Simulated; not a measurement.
# TiRh: properties of a relaxed candidate

Aim: for this structure of TiRh, see how the gap depends on the level of theory.

Computed with an electronic-structure code (DFT PBE, scalar-relativistic, plane waves, PAW, unless a step names another level, unless a step's input says otherwise).

3 further runs of the same task are left out: 1 that didn't finish, 2 set aside as unsound or not needed. Runs told in other sessions of the task aren't counted.

### 1 Starting point

The structure is cubic, space group Pm-3m (No. 221). Conventional cell: a = 3.110 Å, b = 3.110 Å, c = 3.110 Å, α = 90.00°, β = 90.00°, γ = 90.00°. Ti (site symmetry m-3m) is surrounded by 8 Rh at 2.69 Å. Rh (site symmetry m-3m) is surrounded by 8 Ti at 2.69 Å.

Structure file:

```cif
data_structure
_symmetry_space_group_name_H-M 'P 1'
_symmetry_Int_Tables_number 1
_cell_length_a 3.1096
_cell_length_b 3.1096
_cell_length_c 3.1096
_cell_angle_alpha 90.000
_cell_angle_beta 90.000
_cell_angle_gamma 90.000
_cell_volume 30.07
loop_
_atom_site_label
_atom_site_type_symbol
_atom_site_fract_x
_atom_site_fract_y
_atom_site_fract_z
_atom_site_occupancy
Ti1 Ti 0.50000 0.50000 0.50000 1
Rh1 Rh 0.00000 0.00000 0.00000 1
```

It is the end of an earlier relaxation with the same method, from a database cell with other species swapped in; it needn't be the stable form of this composition. At a tolerance of 0.05 Å it has space group Pm-3m (No. 221); it has 15.03 Å³/atom, an uncorrected energy of -0.72 eV/atom over the elements and, on its mesh, gap none (metal).

### 2 Level of theory: r2SCAN

Contents of input.yaml:

```yaml
crystal:
  lattice:
    - [3.109616413, 0.0, 0.0]
    - [0.0, 3.109616413, 0.0]
    - [0.0, 0.0, 3.109616413]
  atoms:
    - { symbol: Ti, position: [0.5, 0.5, 0.5] }
    - { symbol: Rh, position: [0.0, 0.0, 0.0] }
basis:
  ecutwfc: 500
kpoints:
  mp_grid: { grid: [18, 18, 18] }
  band_path:
    path:
      - [[0.0, 0.0, 0.0], [0.0, 0.5, 0.0], [0.5, 0.5, 0.0], [0.0, 0.0, 0.0], [0.5, 0.5, 0.5], [0.0, 0.5, 0.0]]
      - [[0.5, 0.5, 0.5], [0.5, 0.5, 0.0]]
    npoints: 14
hamiltonian:
  xc: r2scan
scf:
  occupations: { method: gaussian, width: 0.1 }
  n_extra_bands: 6
output:
  forces: true
  stress: true
  eigenvalues: true
  populations: true
  dos: { projected: true, de: 0.02, nscf_kmesh: { grid: [22, 22, 22] } }
  bader: true
```

The run is started by

```sh
$ dft run input.yaml --threads 1 --pin off --max-ram 2560MiB --backend cpu --events-out ev --progress --plain --runs-dir out
```

Log, cut to the lines that bear on the results:

```text
Warning: RAYON_NUM_THREADS=1 ignored (pool sized by the plan → 1); use --threads N
scf.n_extra_bands = 6 over 15 filled bands (N_el = 29.0): the run solves 21 bands
[...]
Pseudopotentials: kind: paw
Pseudopotential: Ti, paw, valence charge 12, recommended cutoff 500 eV (meta_gga), Ti.paw
Pseudopotential: Rh, paw, valence charge 17, recommended cutoff 500 eV (meta_gga), Rh.paw
Functional definition: r2SCAN
[...]
Crystal: 2 atoms, lattice volume = 30.069 Å³
Basis set: ecut = 500 eV, 751 PW (Γ), exchange–correlation on 96×96×96 points (64 copies of the dense FFT grid, shifted against one another)
Bands: 21, of which v1, the nominal top of the filled ones, is band 15 counted from 1 (14 counted from 0)
Symmetry: 48 space group operations
Space group: Pm-3m (ITA 221), of the structure as read, at distance tolerance 3.1e-5 Å
k-points: 220 of 5832
[...]
SCF iter   1: F=—  HF=-8921.215760 eV  |F-HF|=—  |Δ(HF+E_count)|=         —  Δρ=2.91e-2  dr2=4.17e-1  dr2_τ=2.63e-2  ethr=1.77e-3  ⟨swp⟩=4.7  Hψ=17983  notcnv=0  defer=3
[...]
SCF iter   8: F=-8921.195125 eV  HF=-8921.195125 eV  |F-HF|=5.24e-9  |Δ(HF+E_count)|=   7.39e-9  Δρ=4.24e-6  dr2=6.39e-9  dr2_τ=6.69e-10  ethr=3.45e-10  ⟨swp⟩=7.9  Hψ=18115  notcnv=0
[...]
NSCF: frozen V_eff on 86 k-points
NSCF: frozen V_eff on 364 k-points
SCF converged after 8 iterations
Free energy (F): -8921.195125 eV
[...]
E sigma→0 (E₀):  -8921.187773 eV
Entropy (-TS):   -0.014703 eV (-7.352 meV/atom)
Fermi energy:    18.477786 eV
[...]
--- Forces (eV/Å), atoms counted from 1 ---
  atom   1  Ti     0.00000000     0.00000000     0.00000000
  atom   2  Rh    -0.00000000     0.00000000    -0.00000000
[...]
--- Stress (GPa, compression-positive) ---
       -3.601532      -0.000000       0.000000
       -0.000000      -3.601532       0.000000
        0.000000       0.000000      -3.601532
  P = ⅓ Tr σ = -3.6015 GPa (-36.015 kbar)
--- Band table (eV; the first three rows and the last of 220) ---
  k-point 0: bands = ["-62.7670", "-41.6481", "-29.8265", "-29.8265", "-29.8265", "-16.7172", "-16.7172", "-16.7172", "10.4954", "13.0069", "13.0069", "15.9467", "15.9467", "15.9467", "19.2965", "19.2965", "20.9521", "20.9521", "20.9521", "27.3911", "27.3911"]
[...]
--- Löwdin populations: 2 sites ---
  site symbol       q [e]
     0     Ti     11.5726
     1     Rh     17.1740
  spilling = 0.008739 (of n_electrons = 29.000000)
--- Bader charges: 2 sites ---
  site symbol  charge [e]  shift [e]
     0     Ti      1.4579     0.0036
     1     Rh     -1.4579     0.0036
  estimated error of the sums over rays = 2.3e-4 e
```

Run time: 64 s. Hardware: 1 thread of Intel Xeon at 2.50GHz (Skylake/Cascade Lake), shared host; peak memory 0.53 GiB.

Site by site:

```tsv
atom	Löwdin electrons	Bader charge (e)	Bader volume (Å³)
Ti1	11.57	+1.46	9.7
Rh2	17.17	-1.46	20.4
```

The Löwdin counts miss 0.25 of the 29 electrons, which the atomic orbitals do not span, so they are no charges.

bands.tsv at the labelled points (eV, zero at the Fermi level; the bands nearest the Fermi level):

```
point  band 12  band 13  band 14  band 15  band 16  band 17  band 18  band 19
    Γ    -2.53    -2.53    -2.53     0.82     0.82     2.47     2.47     2.47
    X    -2.88    -2.88    -1.89    -1.16     0.28     0.28     0.49     1.53
    M    -3.87    -0.91    -0.07     0.54     0.54     1.22     2.43     2.71
    Γ    -2.53    -2.53    -2.53     0.82     0.82     2.47     2.47     2.47
    R    -1.94    -1.94    -1.94    -0.84    -0.84     2.50     2.50     8.57
    X    -2.88    -2.88    -1.89    -1.16     0.28     0.28     0.49     1.53
    R    -1.94    -1.94    -1.94    -0.84    -0.84     2.50     2.50     8.57
    M    -3.87    -0.91    -0.07     0.54     0.54     1.22     2.43     2.71
```

Counts of states by energy window (eV from the Fermi level), total and by projection:

```
from  to  total  Ti 4s  Ti 3d  Rh 5s  Rh 4d
  -8  -7   0.09   0.05   0.00   0.03   0.00
  -7  -6   0.23   0.11   0.00   0.09   0.01
  -6  -5   1.38   0.22   0.21   0.25   0.66
  -5  -4   3.10   0.16   0.55   0.12   2.22
  -4  -3   3.44   0.03   0.59   0.07   2.69
  -3  -2   2.78   0.11   0.47   0.11   2.02
  -2  -1   0.82   0.11   0.34   0.05   0.25
  -1   0   1.12   0.02   0.56   0.04   0.43
   0   1   4.05   0.05   2.87   0.09   0.88
   1   2   2.30   0.02   1.83   0.09   0.31
   2   3   2.18   0.03   1.78   0.05   0.29
   3   4   0.77   0.16   0.35   0.07   0.05
   4   5   0.61   0.11   0.16   0.09   0.04
   5   6   0.49   0.07   0.07   0.07   0.02
```

A further 16 or so states lie below the table's range.

### 3 The same system, input altered

Contents of input.yaml:

```yaml
crystal:
  lattice:
    - [3.109616413, 0.0, 0.0]
    - [0.0, 3.109616413, 0.0]
    - [0.0, 0.0, 3.109616413]
  atoms:
    - { symbol: Ti, position: [0.5, 0.5, 0.5] }
    - { symbol: Rh, position: [0.0, 0.0, 0.0] }
basis:
  ecutwfc: 500
  ecutrho_ratio: 0
kpoints:
  mp_grid: { grid: [18, 18, 18] }
hamiltonian:
  xc: r2scan
scf:
  occupations: { method: gaussian, width: 0.1 }
  max_iter: 75
output:
  forces: true
  eigenvalues: true
  stress: true
```

The run is started by

```sh
$ dft run input.yaml --threads 1 --pin off --max-ram 2560MiB --backend cpu --events-out ev --progress --plain --runs-dir out
```

Log:

```text
Error: invalid value for `basis.ecutrho_ratio`: must be in [1, 1024]; got 0
```

It took 0.45 s on 1 thread of Intel Xeon at 2.50GHz (Skylake/Cascade Lake), shared host; peak memory 0.089 GiB.

### 4 Reading the log

The program refused the input before any cycle. It says: «invalid value for `basis.ecutrho_ratio`: must be in [1, 1024]; got 0»

The suspect setting: basis.ecutrho_ratio is 0. The number typed is not permitted for that setting.

Fix: delete basis.ecutrho_ratio (the default then holds).

### 5 Comparison of the levels of theory

```tsv
level	gap (eV)	pressure (GPa)	CPU time	against the first
PBE	0.00	0.0	49 s	× 1
r2SCAN	0.00	-3.6	64 s	× 1.3
```

All at the geometry relaxed with the first.

### 6 What came out

| quantity | value |
| --- | --- |
| gap (r2SCAN) | none (metal) |
| states at the Fermi level (r2SCAN) | 2.82 per eV per cell |
| Bader charges (r2SCAN) | Ti +1.46, Rh -1.46 e |

All levels find a metal. At this fixed cell r2SCAN gives -3.6 GPa, so it would relax to a smaller volume.
